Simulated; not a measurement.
This Mg₃NiS₄ structure is the end of a relaxation. The cell was found from a structure generator's guess, not taken from experiment.

Method: DFT PBE, scalar-relativistic, plane waves, PAW. Cutoff 420 eV, Γ-centred mesh, Gaussian smearing, no spin polarisation.

```yaml
crystal:
  lattice:
    - [3.63701, 0.00000, 0.00000]
    - [0.00000, 3.63701, 0.00000]
    - [0.00000, 0.00000, 10.11530]
  atoms:
    - { symbol: Mg, position: [0.00000, 0.00000, 0.75805] }
    - { symbol: Mg, position: [0.00000, 0.00000, 0.24195] }
    - { symbol: Mg, position: [0.50000, 0.50000, 0.50000] }
    - { symbol: Ni, position: [0.50000, 0.50000, 0.00000] }
    - { symbol: S, position: [0.00000, 0.00000, 0.00000] }
    - { symbol: S, position: [0.50000, 0.50000, 0.23361] }
    - { symbol: S, position: [0.00000, 0.00000, 0.50000] }
    - { symbol: S, position: [0.50000, 0.50000, 0.76639] }
```

Energies over the elements count from the elements' standard structures at the same level, with no fitted energy shifts.

Question: What space group does it have?

Answer: P4/mmm (No. 123), with Mg and Ni ordered on rock salt sites. Conventional cell: a = 3.637 Å, c = 10.115 Å. Mg on a site of symmetry 4mm is surrounded by 6 S at 2.45–2.61 Å; Mg on a site of symmetry 4/mmm is surrounded by 6 S at 2.57–2.69 Å; around Ni lie 2 S at 2.36 Å and 4 S at 2.57 Å; S on a site of symmetry 4/mmm is surrounded by 2 Mg at 2.45 Å and 4 Ni at 2.57 Å; 2 more sites not described.

Question: What is its formation energy per atom?

Answer: −1.07 eV/atom. Whether it is stable depends on the other phases of the system, which aren't compared here.

Question: Is it a metal?

Answer: Yes, bands cross the Fermi level on the 10×10×4 mesh.

The last run used a 10×10×4 mesh (in the run's order of axes) for its 8-atom cell and Gaussian smearing of 0.10 eV. No Hubbard U is applied to the 3d shell of Ni. The reference form of S is held partly by dispersion forces, which this level lacks. Trial moments died out on the coarse mesh, so the last step has no spin; another magnetic start might hold. A structure relaxed within its symmetry needn't be a true minimum.

Wall time of the runs with 8 atoms in the input, where recorded: PBE single point, 6.8 s; PBE cell relaxation (3 runs), 25 to 36 s each. They ran on one thread of AMD EPYC 9R45 (Zen 5). Launch command: `dft run input.yaml --threads 1 --pin off --max-ram 2560MiB --backend cpu --events-out ev --progress --plain --runs-dir out`. This isn't a like-for-like benchmark. The hosts were shared with other jobs. The program was a development build.
